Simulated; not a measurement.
These are results of an electronic-structure code, DFT PBE, scalar-relativistic, plane waves, PAW, not measurements. Settings: cutoff 420 eV, Γ-centred meshes spaced at most about 0.3 Å⁻¹, and about 0.25 Å⁻¹ or finer for metals (2π included), Gaussian smearing. Collinear spin in cells that started with moments and kept them past the coarse steps, no spin elsewhere.

Temperature and zero-point effects are left out. All come from trial cells, and lower structures may exist.

Question: Order these relaxed structures of CdO5 by energy, lowest first, with the energy over the lowest of them.
A. Space group P-6m2 (No. 187), hexagonal, a = 3.443 Å, c = 9.545 Å. Cd is surrounded by 6 O at 2.27 Å; O on a site of symmetry 3m is surrounded by 1 O at 2.19 Å and 3 Cd at 2.27 Å; O on a second site of symmetry 3m is surrounded by 4 O at 2.20–2.27 Å (long against covalent radii, as for large ions); O on a site of symmetry -6m2 has 6 O at 2.27 Å (long against covalent radii, as for large ions).
B. Space group P6/mmm (No. 191), hexagonal, a = 4.396 Å, c = 8.047 Å. Cd is surrounded by 6 O at 2.20 Å; around O on a site of symmetry 6mm lies 1 O at 1.22 Å; around O on a site of symmetry mmm lie 2 Cd at 2.20 Å and 4 O at 2.20 Å.
C. Space group F-43m (No. 216), cubic, a = 6.240 Å. Around Cd lie 16 O at 2.59–2.70 Å; O on a site of symmetry -43m is surrounded by 12 O at 2.58 Å and 4 Cd at 2.70 Å; O on a site of symmetry 3m is surrounded by 6 O at 2.18–2.23 Å, 3 O at 2.58 Å and 3 Cd at 2.59 Å.
D. Space group P-62m (No. 189), hexagonal, a = 4.337 Å, c = 4.107 Å. Cd has 12 O at 2.50 Å; around O on a site of symmetry m2m lie 10 O at 2.48–2.52 Å and 2 Cd at 2.50 Å; O on a site of symmetry -6 has 9 O at 2.50–2.52 Å and 3 Cd at 2.50 Å.

Answer: B (0 meV/atom), D (698 meV/atom), A (743 meV/atom), C (805 meV/atom). Forms: B P6/mmm, moments up to 0.6 μB; D P-62m, moments up to 1.6 μB; A P-6m2, moments up to 1.9 μB; C F-43m, moments up to 1.5 μB. Counting O atoms around Cd (those within 1.25 times the shortest such distance or 1.15 times the sum of covalent radii; the shortest distance is added where it exceeds 1.18 times the sum of covalent radii): B has Cd 6; D has Cd 12 from 2.5 Å; A has Cd 6; C has Cd 16 from 2.6 Å. B holds O–O pairs (shortest 1.22 Å, as in O₂) (bonds between like non-metal atoms; other contacts aren't counted). Even the lowest lies +0.52 eV/atom against the elements.

No dispersion correction is applied, so the spacing and binding between layers, chains or molecules are poorly described (P6/mmm, P-6m2), and this can change margins and order among such cells. The magnetic state reached may not be the lowest. Cells relaxed within their symmetry can be saddle points. Some types were kept out of the candidates beforehand, so the set may lack a known form.

Cost: 4 of the runs behind this (PBE cell relaxation; inputs of 6 atoms) took 65 s to 6 min of wall time each, on one thread of Intel Xeon at 2.7 GHz. Launch command: `dft run input.yaml --threads 1 --pin off --max-ram 2560MiB --backend cpu --events-out ev --progress --plain --runs-dir out`. The hosts were shared, so the times are rough. The program was a development build.
